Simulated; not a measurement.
Method: DFT PBE, scalar-relativistic, plane waves, PAW. Settings: cutoff 420 eV, Γ-centred meshes spaced at most about 0.3 Å⁻¹, and about 0.25 Å⁻¹ or finer for metals (2π included), Gaussian smearing. No spin polarisation.

These are static total energies at zero pressure.

Compare these two cells of Te5As, each relaxed at this level.

A.

```xyz
6
Lattice="5.5499 0.0000 0.0000 -2.7750 4.8064 0.0000 0.0000 0.0000 6.2309" Properties=species:S:1:pos:R:3 pbc="T T T"
Te    0.0000    3.2042    1.6247
Te    0.0000    3.2042    4.6062
Te    2.7750    1.6021    4.6062
Te    2.7750    1.6021    1.6247
Te    0.0000    0.0000    0.0000
As    0.0000    0.0000    3.1154
```

B.

```xyz
6
Lattice="3.9104 2.2577 3.6789 -3.9104 2.2577 3.6789 0.0000 -4.5154 3.6789" Properties=species:S:1:pos:R:3 pbc="T T T"
Te    0.0000    0.0000    1.7182
Te    0.0000    0.0000    9.3187
Te   -1.9552   -1.1288    3.6789
Te    1.9552   -1.1288    3.6789
Te    0.0000    2.2577    3.6789
As    0.0000    0.0000    5.5184
```

Problem. Which form is favoured at zero pressure, and by what margin per atom?

Solution. B is lower, by 261 meV/atom. A has space group P6/mmm (No. 191), 27.7 Å³/atom and no gap on its mesh; B has space group R-3m (No. 166), 32.5 Å³/atom and no gap. Counting all near atoms (for each partner element, those within 1.25 times its shortest distance or 1.15 times the sum of covalent radii, where it is the nearest in units of that sum or under 1.3; a plus sign parts groups by distance over the sum of covalent radii; the shortest distance is added where it exceeds 1.18 times the sum of covalent radii; a slash parts the counts of unlike sites), A has Te 2 from 3.1 Å/8, As 2+12 from 3.1 Å and B has Te 3+1/4, As 6. A holds Te–Te pairs (shortest 2.98 Å); B holds Te–Te nets (shortest 2.99 Å). The lower one is the more open, so pressure narrows the difference. Even the lower one lies +0.16 eV/atom against the reference forms of the elements (uncorrected), so neither is stable at this level. Both come from invented guesses.

These runs have no spin–orbit coupling, which can matter for Te. In P6/mmm, R-3m an odd number of electrons in the primitive cell allows no gap without spin; a larger cell or a magnetic state could open one. Cells relaxed within their symmetry can be saddle points.
